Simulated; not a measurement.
An input (plane waves, PAW) for ThCo₅ in the CaCu5-type structure that has something wrong with it:

```yaml
crystal:
  lattice:
    - [4.946397976434, -1.077349803583e-10, 0.0]
    - [-2.473198988124, 4.283706304874, 0.0]
    - [0.0, 0.0, 4.0122303573]
  atoms:
    - { symbol: Th, position: [0.0, 0.0, 0.0] }
    - { symbol: Co, position: [0.3333333333333, 0.6666666666667, 0.0], spin: 1.5 }
    - { symbol: Co, position: [0.6666666666667, 0.3333333333333, 0.0], spin: 1.5 }
    - { symbol: Co, position: [0.5, 0.0, 0.5], spin: 1.5 }
    - { symbol: Co, position: [0.5, 0.5, 0.5], spin: 1.5 }
    - { symbol: Co, position: [0.0, 0.5, 0.5], spin: 1.5 }
basis:
  ecutwfc: 420
  ecutrho_ratio: 4
kpoints:
  mp_grid: { grid: [8, 8, 8] }
hamiltonian:
  xc: gga
scf:
  occupations: { method: gaussian, width: 0.05 }
  max_iter: 50
output:
  forces: true
  stress: true
magnetization:
  spin_polarized: true
```

Launched as:
```sh
dft run input.yaml --threads 4 --pin off --max-ram 8192MiB --backend cpu --events-out ev --progress --plain --runs-dir out
```

**Question.** What is wrong with it?

**Answer.** An unknown functional. Against the sound input: hamiltonian.xc: "pbe" → "gga" (the cap on iterations is only a precaution).

What the program printed:

```
Error: YAML parse error: error: line 19 column 7: hamiltonian.xc: unknown variant `gga`, expected one of `lda`, `lda-pw`, `pw92`, `pbe`, `pbesol`, `rpbe`, `revpbe`, `blyp`, `pbe0`, `revpbe0`, `b3lyp`, `b3lyp5`, `hse06`, `wpbeh`, `hiss`, `lc_wpbe`, `cam_b3lyp`, `hf`, `r2scan`, `r2scanh`, `r2scan0`, `r2scan50`
  --> <input>:19:7
   |
```

The input was refused before any iteration. It ran for 0.01 s on 4 threads of Arm Neoverse V2 (shared host), peak memory 0.016 GiB. The run before the change (PBE, 420 eV, 8×8×8 mesh) gave:

| run | P (GPa) | gap on the mesh (eV) | cell moment (μB) | largest force component (eV/Å) |
| --- | --- | --- | --- | --- |
| sound | 0.0 | metal | 6.25 | 0.000 |

The two runs also differ in their start: the sound one had the moments 0.00, 1.45, 1.45, 1.60, 1.60, 1.60 μB typed, and went on from the state of an earlier run.

The start was a prototype's sites filled with these elements; the Crystallography Open Database holds the compound in this structure.

Of that run: The run wasn't fully tested for a lower electronic state.
